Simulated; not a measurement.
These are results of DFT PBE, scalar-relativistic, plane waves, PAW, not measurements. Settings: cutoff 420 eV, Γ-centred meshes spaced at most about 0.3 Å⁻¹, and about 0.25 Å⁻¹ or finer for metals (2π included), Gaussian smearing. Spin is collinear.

All energies are static (0 K, no zero-point motion).

Two forms of La₂NbF₃ were relaxed alike.

1. (parallel moments up to 3.3 μB)

```cif
data_structure
_symmetry_space_group_name_H-M 'P6/mmm'
_symmetry_Int_Tables_number 191
_cell_length_a 7.8418
_cell_length_b 7.8418
_cell_length_c 3.7210
_cell_angle_alpha 90.000
_cell_angle_beta 90.000
_cell_angle_gamma 120.000
_cell_volume 198.16
loop_
_atom_site_label
_atom_site_type_symbol
_atom_site_symmetry_multiplicity
_atom_site_Wyckoff_symbol
_atom_site_fract_x
_atom_site_fract_y
_atom_site_fract_z
_atom_site_occupancy
La1 La 2 c 0.33333 0.66667 0.00000 1
Nb1 Nb 1 a 0.00000 0.00000 0.00000 1
F1 F 3 f 0.50000 0.00000 0.00000 1
```

2. (parallel moments up to 1.8 μB)

```cif
data_structure
_symmetry_space_group_name_H-M 'I4/mmm'
_symmetry_Int_Tables_number 139
_cell_length_a 5.7725
_cell_length_b 5.7725
_cell_length_c 9.3841
_cell_angle_alpha 90.000
_cell_angle_beta 90.000
_cell_angle_gamma 90.000
_cell_volume 312.69
loop_
_atom_site_label
_atom_site_type_symbol
_atom_site_symmetry_multiplicity
_atom_site_Wyckoff_symbol
_atom_site_fract_x
_atom_site_fract_y
_atom_site_fract_z
_atom_site_occupancy
La1 La 4 c 0.00000 0.50000 0.00000 1
Nb1 Nb 2 b 0.50000 0.50000 0.00000 1
F1 F 4 d 0.00000 0.50000 0.25000 1
F2 F 2 a 0.00000 0.00000 0.00000 1
```

Question: Which would you expect to be lower, and how large is the difference?

Answer: Cell 2 is lower, by 236 meV/atom. Cell 1 has space group P6/mmm (No. 191), 33.0 Å³/atom and no gap on its mesh; cell 2 has space group I4/mmm (No. 139), 26.1 Å³/atom and no gap. Counting F atoms around La and Nb (those within 1.25 times the shortest such distance or 1.15 times the sum of covalent radii, 1.27 where that leaves under three; a plus sign parts nearer from farther groups; the shortest distance is added where it exceeds 1.18 times the sum of covalent radii), cell 1 has La 3, Nb 6 from 3.9 Å and cell 2 has La 2+2, Nb 8+4 from 3.7 Å. The denser one is the lower, and pressure would at first widen the difference. In cell 1, around La lie 3 F at 2.26 Å, 2 La at 3.72 Å, 6 F at 4.36 Å, 3 Nb at 4.53 Å and 3 La at 4.53 Å; Nb is surrounded by 2 Nb at 3.72 Å, 6 F at 3.92 Å and 6 La at 4.53 Å; around F lie 2 La at 2.26 Å, 6 F at 3.72–3.92 Å and 2 Nb at 3.92 Å. In cell 2, around La lie 2 F at 2.35 Å, 2 F at 2.89 Å and 2 Nb at 2.89 Å; around Nb lie 4 La at 2.89 Å; F on a site of symmetry -4m2 has 2 La at 2.35 Å; 1 more site not described. Both come from invented guesses. The lowest form computed isn't among them: it has space group P6/mmm (No. 191), 20.0 Å³/atom and lies 66 meV/atom below the best shown. The two hold different spin states, and a Hubbard U can change their order.

Another magnetic order may lie lower. Cells relaxed within their symmetry can be saddle points. Some types were kept out of the candidates beforehand, so the set may lack a known form.
